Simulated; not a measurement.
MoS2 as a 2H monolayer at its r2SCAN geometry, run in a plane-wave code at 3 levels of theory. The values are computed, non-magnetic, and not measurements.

The HSE06+SOC input:
```yaml
crystal:
  lattice:
    - [3.1838772673, 0.0, 0.0]
    - [-1.5919386337, 2.757318596, 0.0]
    - [0.0, 0.0, 30.5725179208]
  atoms:
    - { symbol: Mo, position: [0.3333333333, 0.6666666667, 0.2943820337] }
    - { symbol: S, position: [0.6666666667, 0.3333333333, 0.3451609902] }
    - { symbol: S, position: [0.6666666667, 0.3333333333, 0.2436030772] }
  periodic: [true, true, false]
kpoints:
  mp_grid: { grid: [6, 6, 1] }
  band_path:
    path: [[0.0, 0.0, 0.0], [0.5, 0.0, 0.0], [0.3333333333, 0.3333333333, 0.0]]
    npoints: 1
hamiltonian:
  xc: hse06
scf:
  occupations: { method: fixed }
  n_extra_bands: 8
magnetization:
  noncollinear: true
  spin_orbit: true
output:
  eigenvalues: true
```

Main results, then, where recorded, the levels near the gap in eV from the Fermi energy (columns number the bands from 0), one row a point of the path (Γ, M, K):
```
Crystal: 3 atoms, lattice volume = 268.395 Å³
Symmetry: 12 space group operations + 12 with time reversal
Magnetic group: BNS 187.210 (UNI 1440)
```
```
Basis set: ecut = 420 eV, 5275 PW (Γ)
Bands: 34, of which v1, the nominal top of the filled ones, is band 26 counted from 1 (25 counted from 0)
k-points: 7 of 36 (time reversal used)
Exchange kernel: α = 0.2500, screened, ω = 0.2079 Å⁻¹, Wigner–Seitz truncation, v(0) = 1044.4973 eV·Å³, q-mesh 6×6×1
hybrid outer 1: dexx = +8.700e-3 eV, tail = 2.19e-5 eV
hybrid outer 2: dexx = +5.724e-7 eV, tail = 1.52e-7 eV, Δε = 3.35e-3 eV
Free energy (F): -6764.734066 eV
Fermi energy:    -6.307947 eV
```
```tsv
band_20	band_21	band_22	band_23	band_24	band_25	band_26	band_27	band_28	band_29	band_30	band_31
-1.878	-1.878	-1.776	-1.776	-0.080	-0.080	3.371	3.371	3.461	3.461	3.696	3.696
-2.279	-2.279	-1.312	-1.312	-0.863	-0.863	2.790	2.790	3.373	3.373	4.677	4.677
-3.392	-3.333	-2.619	-2.592	-0.189	0.000	2.009	2.027	3.811	3.842	4.213	4.380
```

The HSE06+SOC gap is direct at K: 2.01 eV.

PBE0. Against the first input these blocks differ (the band path and keys that only write files left aside):
```yaml
hamiltonian:
  xc: pbe0
scf:
  occupations: { method: fixed }
  n_extra_bands: 4
output:
  forces: true
  stress: true
  eigenvalues: true
```
(magnetization left out)

```
Basis set: ecut = 420 eV, 5275 PW (Γ)
Bands: 17, of which v1, the nominal top of the filled ones, is band 13 counted from 1 (12 counted from 0)
k-points: 7 of 36 (time reversal used)
hybrid outer 1: dexx = +1.338e-2 eV, tail = 2.02e-5 eV
hybrid outer 2: dexx = +2.262e-6 eV, tail = 1.18e-8 eV, Δε = 2.70e-3 eV, ΔF = 3.86e-3 eV/Å
Free energy (F): -6765.798405 eV
Fermi energy:    -6.751796 eV
--- Forces (eV/Å), atoms counted from 1 ---
  atom   1  Mo      0.00000      0.00000      0.00000
  atom   2  S       0.00000      0.00000    -0.30944
  atom   3  S       0.00000      0.00000      0.30944
--- 2D stress c σ (N/m, compression-positive) ---
       -2.573460       0.000000       0.000000
        0.000000      -2.573460       0.000000
        0.000000       0.000000       0.000000
  P = ½ c Tr σ = -2.5735 N/m
```
```tsv
band_10	band_11	band_12	band_13	band_14	band_15
-1.750	-1.750	-0.007	4.217	4.217	4.498
-2.228	-1.238	-0.796	3.587	4.179	5.485
-3.318	-2.556	0.000	2.779	4.632	5.110
```

With PBE0 the gap is 2.78 eV and direct, at K. The mean in-plane stress at these positions is -2.6 N/m, compression counted positive. The stress of a hybrid is loosely converged here.

**Question.** In the first input these blocks are replaced (the band path and keys that only write files left aside):
```yaml
hamiltonian:
  xc: hf
scf:
  occupations: { method: fixed }
  n_extra_bands: 4
output:
  forces: true
  stress: true
  eigenvalues: true
```
(magnetization left out)
What comes out?

**Answer.**
```
Basis set: ecut = 420 eV, 5275 PW (Γ)
Bands: 17, of which v1, the nominal top of the filled ones, is band 13 counted from 1 (12 counted from 0)
k-points: 7 of 36 (time reversal used)
hybrid outer 1: dexx = +9.070e-1 eV, tail = 3.31e-3 eV
hybrid outer 2: dexx = +3.182e-4 eV, tail = 2.55e-5 eV, Δε = 1.65e-2 eV, ΔF = 2.13e-2 eV/Å
hybrid outer 3: dexx = +1.790e-5 eV, tail = 1.30e-6 eV, Δε = 6.38e-3 eV, ΔF = 2.26e-3 eV/Å
hybrid outer 4: dexx = +3.296e-8 eV, tail = 1.38e-8 eV, Δε = 1.65e-4 eV, ΔF = 9.53e-5 eV/Å
Free energy (F): -6680.954977 eV
Fermi energy:    -7.785253 eV
--- Forces (eV/Å), atoms counted from 1 ---
  atom   1  Mo      0.00000      0.00000      0.00000
  atom   2  S       0.00000      0.00000    -0.46063
  atom   3  S       0.00000      0.00000      0.46063
--- 2D stress c σ (N/m, compression-positive) ---
        0.583719       0.000000       0.000000
        0.000000       0.583719       0.000000
        0.000000       0.000000       0.000000
  P = ½ c Tr σ = 0.5837 N/m
```
```tsv
band_10	band_11	band_12	band_13	band_14	band_15
-2.762	-2.762	-0.972	8.098	8.102	8.605
-3.882	-2.467	-1.817	7.743	8.054	10.130
-5.059	-4.305	0.000	5.544	9.152	9.625
```
With Hartree-Fock the gap is 5.54 eV and direct, at K. With the atoms held, the mean in-plane stress is +0.6 N/m (compression positive). The stress of a hybrid is loosely converged here.

Totals of different functionals, or with and without spin-orbit coupling, can't be compared.

Only the levels marked +SOC include spin-orbit coupling.

The meshes of the hybrids are coarse, so their gaps aren't converged to the digits shown.

Cost: 6 timed runs behind this (inputs of 3 atoms) took 4.6 s to 3.3 min of wall time each (median 38 s), on 4 threads of Arm Neoverse V2. For example: PBE band structure, 4.6 s; PBE relaxation, 18 s; r2SCAN relaxation, 25 s; PBE0 single point, 51 s. Launch command: `dft run input.yaml --threads 4 --pin off --max-ram 7372MiB --backend cpu --events-out ev --progress --plain --runs-dir out`. The times give a sense of scale, and aren't a controlled comparison. The hosts were shared, and the program was a development build.
